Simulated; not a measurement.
# Cs2NbBr6: reading a single point

```
Nb Cs Br
1.0
     0.00000    5.67684    5.67684
     5.67684    0.00000    5.67684
     5.67684    5.67684    0.00000
Nb Cs Br
1 2 6
Direct
  0.00000 0.00000 0.00000
  0.25000 0.25000 0.25000
  0.75000 0.75000 0.75000
  0.77156 0.22844 0.22844
  0.22844 0.77156 0.77156
  0.22844 0.77156 0.22844
  0.77156 0.22844 0.77156
  0.22844 0.22844 0.77156
  0.77156 0.77156 0.22844
```

Level: PBE, with U = 3.01 eV and J = 0.44 eV on Nb d (all-electron-ortho-atomic projectors), spin-orbit coupling; 420 eV; 3×3×3 Γ-centred mesh; gaussian occupations (width 0.0955 eV); the program, fixed geometry.

The state carries no moments; the state need not be the lowest.

(1) What happens at the Fermi level?

(2) Where is the largest force?

(3) Is the cell too large or too small?

(4) Give the Bader charges.

Origin: a known structure type with other elements, at an estimated volume, so it need not be a known compound. Caveats: started without moments under time reversal, so no moment could form; the Fermi level lies in a narrow band between gaps, which spin or distortion may split; the k mesh is coarse if the cell is a metal.

Answers

(1) It is a metal, with about 4 states/eV a cell as the mean within 0.25 eV of the Fermi level, mostly Nb d (69 %) and Br p (27 %).

(2) The largest is on Br5 (and as large on other atoms): 0.16 eV/Å, components (-0.16, 0.00, 0.00). It makes 180° with the line to a nearest neighbour, Nb1 at 2.59 Å, pointing away from it.

(3) The pressure is 0.0 GPa (compression positive), so with the atoms held at these fractions the cell is close to zero pressure.

(4) Bader charges in e: Cs +0.88, Nb +1.92, Br -0.61. In the mean Nb gives up most and Br takes most.

Timing: the run behind this (9 atoms in its input) took 4.6 min of wall time on 4 threads (processor not recorded). The program was a development build.
